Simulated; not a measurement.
## YbPb3 with scf.eigensolver.kind changed

Computed with a plane-wave PAW code (scalar-relativistic, PAW set soft_2): PBEsol, no spin polarisation, 420 eV cutoff, k-mesh 6×6×6. These are the settings of the reference run.

Cell:

```cif
data_structure
_symmetry_space_group_name_H-M 'P 1'
_symmetry_Int_Tables_number 1
_cell_length_a 4.8128
_cell_length_b 4.8128
_cell_length_c 4.8128
_cell_angle_alpha 90.000
_cell_angle_beta 90.000
_cell_angle_gamma 90.000
_cell_volume 111.48
loop_
_atom_site_label
_atom_site_type_symbol
_atom_site_fract_x
_atom_site_fract_y
_atom_site_fract_z
_atom_site_occupancy
Yb1 Yb 0.00000 0.00000 0.00000 1
Pb1 Pb 0.00000 0.50000 0.50000 1
Pb2 Pb 0.50000 0.50000 0.00000 1
Pb3 Pb 0.50000 0.00000 0.50000 1
```

The reference run of this cell is solved again as a single point with these keys changed:

| key | reference run | changed run |
| --- | --- | --- |
| scf.eigensolver.kind | not typed | davidson |

Q: How does the changed run end?

A: 

| quantity | reference run | changed run |
| --- | --- | --- |
| energy, changed less reference (meV an atom) | 0 | 0.0 |
| pressure (GPa) | 0.0 | 0.0 |
| largest force (eV/Å) | 0.00 | 0.00 |
| gap on the mesh (eV) | 0.00 | 0.00 |

The results hardly move, so this setting matters little here, or the typed value is the one that the program takes anyway. It took 7 iterations from the trained starting density.

Caveats: the reference run: 4f shell without a U, which puts 4f levels too near the Fermi level; a single point, atoms not relaxed again.

Of two timed runs behind this (inputs of 4 atoms), the shorter took 2.1 s of wall time and the longer 6.2 s, on 8 threads of Intel Xeon Platinum 8259CL (Skylake/Cascade Lake). Among them: PBEsol cell relaxation, 6.2 s. Launch command: `dft run input.yaml --threads 8 --pin off --max-ram 14336MiB --backend cpu --events-out ev --progress --plain --runs-dir out`. The hosts were shared with other jobs. The program was a development build.
